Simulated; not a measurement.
# Kick test of a cell of Cu₂Os

The structure comes from a generated guess, relaxed at this level; another structure or a mixture of phases may lie lower.

Computed with an electronic-structure code, DFT PBE, scalar-relativistic, plane waves, PAW. Settings: cutoff 420 eV, Γ-centred mesh 18×18×4 on the computed 6-atom cell, Gaussian smearing of 0.10 eV; no spin polarisation.

The cell below (6 atoms, space group P6_3/mmc (No. 194)) is relaxed within its symmetry.

```
Cu Os
1.0
     2.62924    0.00000    0.00000
    -1.31462    2.27699    0.00000
     0.00000    0.00000   13.57520
Cu Os
4 2
Direct
  0.33333 0.66667 0.33853
  0.66667 0.33333 0.66147
  0.66667 0.33333 0.83853
  0.33333 0.66667 0.16147
  0.00000 0.00000 0.50000
  0.00000 0.00000 0.00000
```

For the test a repeat of it with 12 atoms (edges 2.63, 4.55, 13.58 Å) was strained at random (σ = 1.5 % a component), the atoms were moved at random (σ = 0.05 Å), and all was relaxed again on a coarse 8×6×2 mesh (in the run’s order of axes) with 0.20 eV smearing, with no symmetry imposed.

These runs have no spin–orbit coupling, which can matter for Os.

Q: What happens?

A: It doesn't return. The energy falls by 111 meV/atom on that mesh, the volume changes by -4.0 %, and the end has space group R-3m (No. 166) at a loose tolerance. Relaxed again on an 18×18×18 mesh with 0.10 eV smearing, the new structure lies 112 meV/atom below the first (mesh in the axes of the run's cell; the cell below is made exact in the group named). Space group R-3m (No. 166), trigonal, a = 2.643 Å, c = 38.669 Å. Cu on its first site is surrounded by 9 Cu at 2.57–2.64 Å and 3 Os at 2.67 Å; Cu on its second site has 9 Cu at 2.57–2.64 Å and 3 Os at 2.67 Å; Os on its first site has 6 Os at 2.64 Å and 6 Cu at 2.67 Å; Os on its second site has 6 Os at 2.64 Å and 6 Cu at 2.67 Å.

```cif
data_structure
_symmetry_space_group_name_H-M 'R-3m:H'
_symmetry_Int_Tables_number 166
_cell_length_a 2.6431
_cell_length_b 2.6431
_cell_length_c 38.6693
_cell_angle_alpha 90.000
_cell_angle_beta 90.000
_cell_angle_gamma 120.000
_cell_volume 233.96
loop_
_atom_site_label
_atom_site_type_symbol
_atom_site_symmetry_multiplicity
_atom_site_Wyckoff_symbol
_atom_site_fract_x
_atom_site_fract_y
_atom_site_fract_z
_atom_site_occupancy
Cu1 Cu 6 c 0.33333 0.66667 0.77679 1
Cu2 Cu 6 c 0.33333 0.66667 0.94331 1
Os1 Os 3 b 0.66667 0.33333 0.83333 1
Os2 Os 3 a 0.00000 0.00000 0.00000 1
```

Wall time of the runs, where recorded: PBE single point (12 atoms), 11 s; PBE cell relaxation (3 runs, 6 to 12 atoms), 37 s to 6.1 min each. They ran on one thread of AMD EPYC 9R45 (Zen 5). Launch command: `dft run input.yaml --threads 1 --pin off --max-ram 2560MiB --backend cpu --events-out ev --progress --plain --runs-dir out`. This isn't a like-for-like benchmark. The hosts were shared, so the times are rough. The program was a development build.
